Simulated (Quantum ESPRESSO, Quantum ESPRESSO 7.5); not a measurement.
## H on top sites of RuAl(110): a series in the coverage

Aim: how the results for H on top sites of RuAl(110) change with the coverage.

Calculated with Quantum ESPRESSO 7.5; plane-wave DFT, PBE, GBRV ultrasoft pseudopotentials.

Most raw output is cut from this account.

The structure was built from a prototype and need not be the compound's stable phase.

## (1) The structure

The structure is cubic, space group Pm-3m (No. 221). Conventional cell: a = 2.990 Å, b = 2.990 Å, c = 2.990 Å, α = 90.00°, β = 90.00°, γ = 90.00°. Ru has 8 Al at 2.59 Å nearest. Al has 8 Ru at 2.59 Å nearest. Farther neighbours are not listed.

Structure file:

```cif
data_structure
_symmetry_space_group_name_H-M 'Pm-3m'
_symmetry_Int_Tables_number 221
_cell_length_a 2.9900
_cell_length_b 2.9900
_cell_length_c 2.9900
_cell_angle_alpha 90.000
_cell_angle_beta 90.000
_cell_angle_gamma 90.000
_cell_volume 26.73
loop_
_atom_site_label
_atom_site_type_symbol
_atom_site_symmetry_multiplicity
_atom_site_Wyckoff_symbol
_atom_site_fract_x
_atom_site_fract_y
_atom_site_fract_z
_atom_site_occupancy
Ru1 Ru 1 a 0.00000 0.00000 0.00000 1
Al1 Al 1 b 0.50000 0.50000 0.50000 1
```

Set-up: Slabs of 3 layers, covered on the upper face; adsorbates and the top layer relax in a periodic cell, the rest is held (the clean slab relaxes both outer layers); a run under open boundaries (ESM, bc1) gives both vacuum levels. Cells of one to 6 surface sites carry the coverages, on meshes of like density; cold smearing of 0.02 Ry. The slabs take the lattice constants of the bulk relaxed by the same program.

Members 0.25, 0.3333, 0.5 and 0.6667 took the same steps and show in the table alone.

## (2) Variable-cell relaxation of the reference

The bulk crystal is relaxed in cell and atoms; the members are built on its lattice constants.

ref.vc.in

```
&control
  prefix = 'ref.vc'
  outdir = './out'
  pseudo_dir = './pseudo'
  nstep = 40
  forc_conv_thr = 0.0003
  calculation = 'vc-relax'
/
&system
  ibrav = 0
  nat = 4
  ntyp = 2
  ecutwfc = 50
  ecutrho = 250
  occupations = 'smearing'
  smearing = 'mv'
  degauss = 0.02
/
&electrons
  conv_thr = 1e-09
  mixing_beta = 0.4
  electron_maxstep = 120
/
&ions
/
&cell
  press_conv_thr = 0.3
/
ATOMIC_SPECIES
  Ru  101.0700  ru_pbe_v1.2.uspp.F.UPF
  Al  26.9815  al_pbe_v1.uspp.F.UPF
CELL_PARAMETERS angstrom
  2.99000000000000 0.00000000000000 0.00000000000000
  0.00000000000000 4.22849855149556 0.00000000000000
  0.00000000000000 0.00000000000000 4.22849855149556
ATOMIC_POSITIONS crystal
  Ru  0.000000000000 0.000000000000 0.000000000000
  Al  0.500000000000 0.500000000000 0.000000000000
  Ru  0.000000000000 0.500000000000 0.500000000000
  Al  0.500000000000 0.000000000000 0.500000000000
K_POINTS automatic
  14 10 10 0 0 0
```

Run with:

```console
> OMP_NUM_THREADS=1 mpirun -n 16 pw.x -nk 16 -in ref.vc.in > ref.vc.out
```

Run time: 48 s. Hardware: 16 MPI ranks of Arm Neoverse V1, shared host; peak memory 1.1 GiB; 13 min of CPU time.

The steps of the relaxation:

```csv
step,energy less that of the first step (eV),largest force (eV/Å),volume (Å³)
1,0.0000,0.0000,53.46
2,-0.0062,0.0000,54.23
3,-0.0062,0.0000,54.18
4,-0.0062,0.0000,54.18
5,-0.0063,0.0000,54.18
```

```
     cell as run  before  after  change
           a (Å)   2.990  3.004  +0.5 %
           b (Å)   4.228  4.247  +0.4 %
           c (Å)   4.228  4.247  +0.4 %
volume (Å³/atom)   13.37  13.54  +1.3 %
```

Final coordinates:

```xyz
4
Lattice="3.0040 0.0000 0.0000 0.0000 4.2468 0.0000 0.0000 0.0000 4.2468" Properties=species:S:1:pos:R:3 pbc="T T T"
Ru    0.0000    0.0000    0.0000
Al    1.5020    2.1234    0.0000
Ru    0.0000    2.1234    2.1234
Al    1.5020    0.0000    2.1234
```

 The last row is no step: it is a fresh SCF in the final cell with a new plane-wave basis, -0 meV from the row before.

Read from the output:

| Item | Value |
| --- | --- |
| free energy | -5471.0863 eV |
| Fermi energy | 15.99 eV |

## (3) SCF with pw.x of the reference

A bulk run at that cell gives the reference energy and levels.

ref.bulk.in

```
&control
  prefix = 'ref.bulk'
  outdir = './out'
  pseudo_dir = './pseudo'
  calculation = 'scf'
  tprnfor = .true.
/
&system
  ibrav = 0
  nat = 4
  ntyp = 2
  ecutwfc = 40
  ecutrho = 200
  occupations = 'smearing'
  smearing = 'mv'
  degauss = 0.02
/
&electrons
  conv_thr = 1e-09
  mixing_beta = 0.4
  electron_maxstep = 120
/
ATOMIC_SPECIES
  Ru  101.0700  ru_pbe_v1.2.uspp.F.UPF
  Al  26.9815  al_pbe_v1.uspp.F.UPF
CELL_PARAMETERS angstrom
  3.00398291400000 0.00000000000000 0.00000000000000
  0.00000000000000 4.24680729700000 0.00000000000000
  0.00000000000000 0.00000000000000 4.24680729700000
ATOMIC_POSITIONS crystal
  Ru  0.000000000000 0.000000000000 0.000000000000
  Al  0.500000000000 0.500000000000 0.000000000000
  Ru  0.000000000000 0.500000000000 0.500000000000
  Al  0.500000000000 0.000000000000 0.500000000000
K_POINTS automatic
  14 10 10 0 0 0
```

Run with:

```console
> OMP_NUM_THREADS=1 mpirun -n 16 pw.x -nk 16 -in ref.bulk.in > ref.bulk.out
```

Wall time 11 s (16 MPI ranks); peak memory 0.96 GiB.

Read from the output:

| Property | Result |
| --- | --- |
| free energy | -5471.0824 eV |

## (4) Relaxation with pw.x of the reference

The free molecule gives the reference for adsorption energies.

System of this step: H₂ molecule in a box. The cell holds 2 atoms: 2 H. Cell: a = 11.000 Å, b = 11.500 Å, c = 13.000 Å, α = 90.0°, β = 90.0°, γ = 90.0°. Vacuum lies along a, b and c.

ref.gas.in

```
&control
  prefix = 'ref.gas'
  outdir = './out'
  pseudo_dir = './pseudo'
  nstep = 40
  forc_conv_thr = 0.001
  calculation = 'relax'
/
&system
  ibrav = 0
  nat = 2
  ntyp = 1
  ecutwfc = 40
  ecutrho = 200
  occupations = 'smearing'
  smearing = 'gaussian'
  degauss = 0.002
/
&electrons
  conv_thr = 1e-07
  mixing_beta = 0.4
  electron_maxstep = 120
/
&ions
/
ATOMIC_SPECIES
  H   1.0080  h_pbe_v1.4.uspp.F.UPF
CELL_PARAMETERS angstrom
  11.00000000000000 0.00000000000000 0.00000000000000
  0.00000000000000 11.50000000000000 0.00000000000000
  0.00000000000000 0.00000000000000 13.00000000000000
ATOMIC_POSITIONS crystal
  H   0.500000000000 0.500000000000 0.471153846154
  H   0.500000000000 0.500000000000 0.528846153846
K_POINTS automatic
  1 1 1 0 0 0
```

Run with:

```console
> OMP_NUM_THREADS=1 mpirun -n 16 pw.x -nk 1 -in ref.gas.in > ref.gas.out
```

Elapsed: 2.4 s, on 16 MPI ranks; peak memory 1.2 GiB.

Step by step:

| step | energy less that of the first step (eV) | largest force (eV/Å) |
| --- | --- | --- |
| 1 | 0.0000 | 0.4260 |
| 2 | -0.0018 | 0.2066 |
| 3 | -0.0024 | 0.0078 |

Final coordinates:

```cif
data_structure
_symmetry_space_group_name_H-M 'P 1'
_symmetry_Int_Tables_number 1
_cell_length_a 11.0000
_cell_length_b 11.5000
_cell_length_c 13.0000
_cell_angle_alpha 90.000
_cell_angle_beta 90.000
_cell_angle_gamma 90.000
_cell_volume 1644.50
loop_
_atom_site_label
_atom_site_type_symbol
_atom_site_fract_x
_atom_site_fract_y
_atom_site_fract_z
_atom_site_occupancy
H1 H 0.50000 0.50000 0.47070 1
H2 H 0.50000 0.50000 0.52930 1
```

The relaxation lowers the energy by 1 meV an atom.

This step gave:

```
free energy  : -31.70 eV
Fermi energy : -4.795 eV
```

## (5) Relaxation with pw.x, 0 ML

What the set-up leaves free in this member is relaxed.

System of this step: RuAl(110), 3 layers, 1 sites a cell. The cell holds 6 atoms: 3 Ru and 3 Al. Its edges and angles: a = 3.004 Å, b = 4.247 Å, c = 18.307 Å, α = 90.0°, β = 90.0°, γ = 90.0°. It derives from RuAl. Vacuum lies along c.

m0.relax.in

```
&control
  prefix = 'm0.relax'
  outdir = './out'
  pseudo_dir = './pseudo'
  nstep = 70
  forc_conv_thr = 0.0015
  calculation = 'relax'
/
&system
  ibrav = 0
  nat = 6
  ntyp = 2
  ecutwfc = 40
  ecutrho = 200
  occupations = 'smearing'
  smearing = 'mv'
  degauss = 0.02
/
&electrons
  conv_thr = 1e-07
  mixing_beta = 0.3
  electron_maxstep = 120
  mixing_mode = 'local-TF'
/
&ions
/
ATOMIC_SPECIES
  Ru  101.0700  ru_pbe_v1.2.uspp.F.UPF
  Al  26.9815  al_pbe_v1.uspp.F.UPF
CELL_PARAMETERS angstrom
  3.00398291400000 0.00000000000000 0.00000000000000
  0.00000000000000 4.24680729700000 0.00000000000000
  0.00000000000000 0.00000000000000 18.30742513426320
ATOMIC_POSITIONS crystal
  Ru  0.000000000000 0.000000000000 0.384014074457
  Al  0.500000000000 0.500000000000 0.384014074457
  Ru  0.000000000000 0.500000000000 0.500000000000 0 0 0
  Al  0.500000000000 0.000000000000 0.500000000000 0 0 0
  Ru  0.000000000000 0.000000000000 0.615985925543
  Al  0.500000000000 0.500000000000 0.615985925543
K_POINTS automatic
  8 5 1 0 0 0
```

Run with:

```console
> OMP_NUM_THREADS=1 mpirun -n 16 pw.x -nk 2 -in m0.relax.in > m0.relax.out
```

Elapsed: 47 s, on 16 MPI ranks; peak memory 1.1 GiB.

The steps of the relaxation:

```
step  energy less that of the first step (eV)  largest force (eV/Å)
   1                                   0.0000                0.3003
   2                                  -0.0037                0.2551
   3                                  -0.0072                0.2055
   4                                  -0.0110                0.1258
   5                                  -0.0135                0.0297
   6                                  -0.0135                0.0234
```

The atoms that moved most (Å):

```
atom     dx     dy      dz  length
 Ru1  0.000  0.000   0.040   0.040
 Ru5  0.000  0.000  -0.040   0.040
 Al2  0.000  0.000   0.014   0.014
 Al6  0.000  0.000  -0.014   0.014
```

The relaxed structure:

```xyz
6
Lattice="3.0040 0.0000 0.0000 0.0000 4.2468 0.0000 0.0000 0.0000 18.3074" Properties=species:S:1:pos:R:3
Ru    0.0000    0.0000    7.0704
Al    1.5020    2.1234    7.0445
Ru    0.0000    2.1234    9.1537
Al    1.5020    0.0000    9.1537
Ru    0.0000    0.0000   11.2370
Al    1.5020    2.1234   11.2629
```

The relaxation lowers the energy by 2 meV an atom. On the free atoms the largest force ends at 0.023 eV/Å.

Read from the output:

* free energy: -8203.0532 eV
* Fermi energy: 2.598 eV

## (6) Ground state, 0 ML

A run under open boundaries on these atoms gives the vacuum levels.

m0.esm.in

```
&control
  prefix = 'm0.esm'
  outdir = './out'
  pseudo_dir = './pseudo'
  calculation = 'scf'
  tprnfor = .true.
/
&system
  ibrav = 0
  nat = 6
  ntyp = 2
  ecutwfc = 40
  ecutrho = 200
  occupations = 'smearing'
  smearing = 'mv'
  degauss = 0.02
  assume_isolated = 'esm'
  esm_bc = 'bc1'
/
&electrons
  conv_thr = 1e-07
  mixing_beta = 0.25
  electron_maxstep = 160
  mixing_mode = 'local-TF'
  mixing_ndim = 12
/
ATOMIC_SPECIES
  Ru  101.0700  ru_pbe_v1.2.uspp.F.UPF
  Al  26.9815  al_pbe_v1.uspp.F.UPF
CELL_PARAMETERS angstrom
  3.00398291400000 0.00000000000000 0.00000000000000
  0.00000000000000 4.24680729700000 0.00000000000000
  0.00000000000000 0.00000000000000 18.30742513426320
ATOMIC_POSITIONS crystal
  Ru  0.000000000000 0.000000000000 -0.113794240900
  Al  0.500000000000 0.500000000000 -0.115208069200
  Ru  0.000000000000 0.500000000000 -0.000000000000
  Al  0.500000000000 0.000000000000 -0.000000000000
  Ru  0.000000000000 0.000000000000 0.113794240900
  Al  0.500000000000 0.500000000000 0.115208069200
K_POINTS automatic
  8 5 1 0 0 0
```

Run with:

```console
> OMP_NUM_THREADS=1 mpirun -n 16 pw.x -nk 2 -in m0.esm.in > m0.esm.out
```

Wall time 21 s (16 MPI ranks); peak memory 1.1 GiB; 5.5 min of CPU time.

Read from the output:

```
free energy                                                    : -8203.0533 eV
Fermi energy                                                   : -4.717 eV
vacuum line at the lower end of the cell, over the Fermi level : 4.717 eV
vacuum line at the upper end of the cell, over the Fermi level : 4.717 eV
```

Electrostatic potential energy of an electron; zero at the Fermi level. The potential energy, planar mean by z:

```csv
z (Å),"potential energy, planar mean (eV)"
-9.0,4.72
-8.5,4.72
-8.0,4.72
-7.5,4.72
-7.0,4.72
-6.5,4.72
-6.0,4.71
-5.5,4.71
-5.0,4.68
-4.5,4.58
-4.0,4.25
-3.5,3.05
-3.0,-0.982
-2.5,-16.3
-2.0,-29.8
-1.5,-8.24
-1.0,-1.62
-0.5,-12.2
0.0,-31.4
0.5,-12.2
1.0,-1.62
1.5,-8.24
2.0,-29.8
2.5,-16.3
3.0,-0.982
3.5,3.05
4.0,4.25
4.5,4.58
5.0,4.68
5.5,4.71
6.0,4.71
6.5,4.72
7.0,4.72
7.5,4.72
8.0,4.72
8.5,4.72
9.0,4.72
```

The vacuum levels are read from the outermost 0.7 Å of the cell on either side.

Inside the slab this potential holds the local part of the pseudopotentials, which can be repulsive at the nuclei; only its value in the vacuum has a meaning of its own.

## (7) Relaxing the ions, 0.1667 ML

System of this step: RuAl(110), 3 layers, 6 sites a cell, 1 H on top sites. The cell holds 37 atoms: 18 Ru, 18 Al and 1 H. Cell: a = 9.012 Å, b = 8.494 Å, c = 20.085 Å, α = 90.0°, β = 90.0°, γ = 90.0°. It derives from RuAl. Vacuum lies along c.

m1.relax.in

```
&control
  prefix = 'm1.relax'
  outdir = './out'
  pseudo_dir = './pseudo'
  nstep = 70
  forc_conv_thr = 0.0015
  calculation = 'relax'
/
&system
  ibrav = 0
  nat = 37
  ntyp = 3
  ecutwfc = 40
  ecutrho = 200
  occupations = 'smearing'
  smearing = 'mv'
  degauss = 0.02
/
&electrons
  conv_thr = 1e-07
  mixing_beta = 0.3
  electron_maxstep = 120
  mixing_mode = 'local-TF'
/
&ions
/
ATOMIC_SPECIES
  Ru  101.0700  ru_pbe_v1.2.uspp.F.UPF
  Al  26.9815  al_pbe_v1.uspp.F.UPF
  H   1.0080  h_pbe_v1.4.uspp.F.UPF
CELL_PARAMETERS angstrom
  9.01194874200000 0.00000000000000 0.00000000000000
  0.00000000000000 8.49361459400000 0.00000000000000
  0.00000000000000 0.00000000000000 20.08508896083147
ATOMIC_POSITIONS crystal
  Ru  0.000000000000 0.000000000000 0.350026277322 0 0 0
  Ru  0.000000000000 0.500000000000 0.350026277322 0 0 0
  Ru  0.333333333300 0.000000000000 0.350026277322 0 0 0
  Ru  0.333333333300 0.500000000000 0.350026277322 0 0 0
  Ru  0.666666666700 0.000000000000 0.350026277322 0 0 0
  Ru  0.666666666700 0.500000000000 0.350026277322 0 0 0
  Al  0.166666666700 0.250000000000 0.350026277322 0 0 0
  Al  0.166666666700 0.750000000000 0.350026277322 0 0 0
[... 25 atom lines left out ...]
  Al  0.500000000000 0.750000000000 0.561467078270
  Al  0.833333333300 0.250000000000 0.561467078270
  Al  0.833333333300 0.750000000000 0.561467078270
  H   0.000000000000 0.000000000000 0.649973722678
K_POINTS automatic
  3 3 1 0 0 0
```

Run with:

```console
> OMP_NUM_THREADS=1 mpirun -n 16 pw.x -nk 1 -in m1.relax.in > m1.relax.out
```

It took 33 min on 16 MPI ranks; peak memory 4.2 GiB.

The steps of the relaxation:

```
step  energy less that of the first step (eV)  largest force (eV/Å)
   1                                   0.0000                1.3417
   2                                  -0.0665                0.9596
   3                                  -0.1079                0.4703
   4                                  -0.1231                0.4915
   5                                  -0.1297                0.4597
   6                                  -0.1352                0.3807
   7                                  -0.1410                0.2644
   8                                  -0.1454                0.0969
   9                                  -0.1465                0.0954
  10                                  -0.1473                0.0862
  11                                  -0.1482                0.0604
  12                                  -0.1490                0.0250
```

The atoms that moved most (Å):

```
atom      dx      dy      dz  length
 H37   0.000   0.000  -0.157   0.157
Ru27   0.013   0.000  -0.044   0.046
Ru29  -0.013   0.000  -0.044   0.046
Ru26   0.000   0.000  -0.045   0.045
Ru30   0.014   0.000  -0.040   0.043
Ru28  -0.014   0.000  -0.040   0.043
Al33   0.000   0.009  -0.035   0.036
Al34   0.000  -0.009  -0.035   0.036
```

The relaxation lowers the energy by 4 meV an atom. On the free atoms the largest force ends at 0.025 eV/Å.

Read from the output:

| Property | Result |
| --- | --- |
| free energy | -49234.6681 eV |
| Fermi energy | 1.893 eV |

## (8) SCF with pw.x, 0.1667 ML

m1.esm.in

```
&control
  prefix = 'm1.esm'
  outdir = './out'
  pseudo_dir = './pseudo'
  calculation = 'scf'
  tprnfor = .true.
/
&system
  ibrav = 0
  nat = 37
  ntyp = 3
  ecutwfc = 40
  ecutrho = 200
  occupations = 'smearing'
  smearing = 'mv'
  degauss = 0.02
  assume_isolated = 'esm'
  esm_bc = 'bc1'
/
&electrons
  conv_thr = 1e-07
  mixing_beta = 0.25
  electron_maxstep = 160
  mixing_mode = 'local-TF'
  mixing_ndim = 12
/
ATOMIC_SPECIES
  Ru  101.0700  ru_pbe_v1.2.uspp.F.UPF
  Al  26.9815  al_pbe_v1.uspp.F.UPF
  H   1.0080  h_pbe_v1.4.uspp.F.UPF
CELL_PARAMETERS angstrom
  9.01194874200000 0.00000000000000 0.00000000000000
  0.00000000000000 8.49361459400000 0.00000000000000
  0.00000000000000 0.00000000000000 20.08508896083147
ATOMIC_POSITIONS crystal
  Ru  0.000000000000 0.000000000000 -0.146072112050
  Ru  0.000000000000 0.500000000000 -0.146072112050
  Ru  0.333333333300 0.000000000000 -0.146072112050
  Ru  0.333333333300 0.500000000000 -0.146072112050
  Ru  0.666666666700 0.000000000000 -0.146072112050
  Ru  0.666666666700 0.500000000000 -0.146072112050
  Al  0.166666666700 0.250000000000 -0.146072112050
  Al  0.166666666700 0.750000000000 -0.146072112050
[... 25 atom lines left out ...]
  Al  0.500000000000 0.748989726000 0.063641127350
  Al  0.834163095800 0.248094183600 0.064994724550
  Al  0.834163095800 0.751905816400 0.064994724550
  H   0.000000000000 0.000000000000 0.146072112050
K_POINTS automatic
  3 3 1 0 0 0
```

Run with:

```console
> OMP_NUM_THREADS=1 mpirun -n 16 pw.x -nk 1 -in m1.esm.in > m1.esm.out
```

Run time: 8.7 min. Hardware: 16 MPI ranks; peak memory 4.3 GiB.

Read from the output:

| Item | Value |
| --- | --- |
| free energy | -49234.6676 eV |
| Fermi energy | -4.811 eV |
| vacuum line at the lower end of the cell, over the Fermi level | 4.743 eV |
| vacuum line at the upper end of the cell, over the Fermi level | 4.879 eV |

Inside the slab this potential holds the local part of the pseudopotentials, which can be repulsive at the nuclei; only its value in the vacuum has a meaning of its own.

## (9) Relaxation with pw.x, 0.75 ML

System of this step: RuAl(110), 3 layers, 4 sites a cell, 3 H on top sites. The cell holds 27 atoms: 12 Ru, 12 Al and 3 H. Its edges and angles: a = 6.008 Å, b = 8.494 Å, c = 20.085 Å, α = 90.0°, β = 90.0°, γ = 90.0°. It derives from RuAl. Vacuum lies along c.

m6.relax.in

```
&control
  prefix = 'm6.relax'
  outdir = './out'
  pseudo_dir = './pseudo'
  nstep = 70
  forc_conv_thr = 0.0015
  calculation = 'relax'
/
&system
  ibrav = 0
  nat = 27
  ntyp = 3
  ecutwfc = 40
  ecutrho = 200
  occupations = 'smearing'
  smearing = 'mv'
  degauss = 0.02
/
&electrons
  conv_thr = 1e-07
  mixing_beta = 0.3
  electron_maxstep = 120
  mixing_mode = 'local-TF'
/
&ions
/
ATOMIC_SPECIES
  Ru  101.0700  ru_pbe_v1.2.uspp.F.UPF
  Al  26.9815  al_pbe_v1.uspp.F.UPF
  H   1.0080  h_pbe_v1.4.uspp.F.UPF
CELL_PARAMETERS angstrom
  6.00796582800000 0.00000000000000 0.00000000000000
  0.00000000000000 8.49361459400000 0.00000000000000
  0.00000000000000 0.00000000000000 20.08508896083147
ATOMIC_POSITIONS crystal
  Ru  0.000000000000 0.500000000000 0.350026277322 0 0 0
  Ru  0.500000000000 0.000000000000 0.350026277322 0 0 0
  Ru  0.500000000000 0.500000000000 0.350026277322 0 0 0
  Ru  0.000000000000 0.000000000000 0.350026277322 0 0 0
  Al  0.250000000000 0.750000000000 0.350026277322 0 0 0
  Al  0.750000000000 0.250000000000 0.350026277322 0 0 0
  Al  0.750000000000 0.750000000000 0.350026277322 0 0 0
  Al  0.250000000000 0.250000000000 0.350026277322 0 0 0
[... 15 atom lines left out ...]
  Al  0.250000000000 0.250000000000 0.561467078270
  H   0.000000000000 0.500000000000 0.649973722678
  H   0.500000000000 0.000000000000 0.649973722678
  H   0.500000000000 0.500000000000 0.649973722678
K_POINTS automatic
  4 3 1 0 0 0
```

Run with:

```console
> OMP_NUM_THREADS=1 mpirun -n 16 pw.x -nk 1 -in m6.relax.in > m6.relax.out
```

Elapsed: 19 min, on 16 MPI ranks; peak memory 3 GiB.

Relaxation path:

```csv
step,energy less that of the first step (eV),largest force (eV/Å)
1,0.0000,1.5047
2,-0.1827,1.1370
3,-0.3034,0.6833
4,-0.3663,0.7137
5,-0.3944,0.6450
6,-0.4204,0.5619
7,-0.4515,0.4372
8,-0.4816,0.2442
9,-0.4934,0.1961
10,-0.4945,0.1621
11,-0.4955,0.1256
12,-0.4968,0.0719
13,-0.4979,0.0255
```

The atoms that moved most (Å):

| atom | dx | dy | dz | length |
| --- | --- | --- | --- | --- |
| H27 | 0.000 | 0.000 | -0.219 | 0.219 |
| H25 | 0.000 | 0.000 | -0.213 | 0.213 |
| H26 | 0.000 | 0.000 | -0.160 | 0.160 |
| Al24 | 0.016 | 0.009 | 0.090 | 0.092 |
| Al21 | 0.016 | -0.009 | 0.090 | 0.092 |
| Al22 | -0.016 | 0.009 | 0.090 | 0.092 |
| Al23 | -0.016 | -0.009 | 0.090 | 0.092 |
| Ru20 | 0.000 | 0.000 | -0.080 | 0.080 |

Final coordinates:

```cif
data_structure
_symmetry_space_group_name_H-M 'P 1'
_symmetry_Int_Tables_number 1
_cell_length_a 6.0080
_cell_length_b 8.4936
_cell_length_c 20.0851
_cell_angle_alpha 90.000
_cell_angle_beta 90.000
_cell_angle_gamma 90.000
_cell_volume 1024.93
loop_
_atom_site_label
_atom_site_type_symbol
_atom_site_fract_x
_atom_site_fract_y
_atom_site_fract_z
_atom_site_occupancy
Ru1 Ru 0.00000 0.50000 0.35003 1
Ru2 Ru 0.50000 0.00000 0.35003 1
Ru3 Ru 0.50000 0.50000 0.35003 1
Ru4 Ru 0.00000 0.00000 0.35003 1
Al5 Al 0.25000 0.75000 0.35003 1
Al6 Al 0.75000 0.25000 0.35003 1
Al7 Al 0.75000 0.75000 0.35003 1
Al8 Al 0.25000 0.25000 0.35003 1
Ru9 Ru 0.00000 0.75000 0.45575 1
Ru10 Ru 0.50000 0.25000 0.45575 1
Ru11 Ru 0.50000 0.75000 0.45575 1
Ru12 Ru 0.00000 0.25000 0.45575 1
Al13 Al 0.25000 0.50000 0.45575 1
Al14 Al 0.75000 0.00000 0.45575 1
Al15 Al 0.75000 0.50000 0.45575 1
Al16 Al 0.25000 0.00000 0.45575 1
Ru17 Ru 0.00000 0.50000 0.55868 1
Ru18 Ru 0.50000 0.00000 0.56068 1
Ru19 Ru 0.50000 0.50000 0.55820 1
Ru20 Ru 0.00000 0.00000 0.55748 1
Al21 Al 0.25266 0.74896 0.56597 1
Al22 Al 0.74734 0.25104 0.56597 1
Al23 Al 0.74734 0.74896 0.56597 1
Al24 Al 0.25266 0.25104 0.56597 1
H25 H 0.00000 0.50000 0.63937 1
H26 H 0.50000 0.00000 0.64199 1
H27 H 0.50000 0.50000 0.63909 1
```

The relaxation lowers the energy by 18 meV an atom. On the free atoms the largest force ends at 0.025 eV/Å.

This step gave:

* free energy: -32860.4907 eV
* Fermi energy: 1.791 eV

[end of part 1 of 2]

[Logs are printed without paths, hosts, clocks, repeated set-up lines and the standing remarks that a program may print on its own settings, such as how far it seeks lower states.]

[Hosts, paths, dates, database ids (printed as entryN), source tags and the programs' standing remarks are cut or masked in the printed files.]

[Maps of the electrostatic potential energy from the unnamed code leave out the sawtooth potential of an applied field or a dipole correction, so their vacuum need not be flat; planar profiles and work functions include it.]
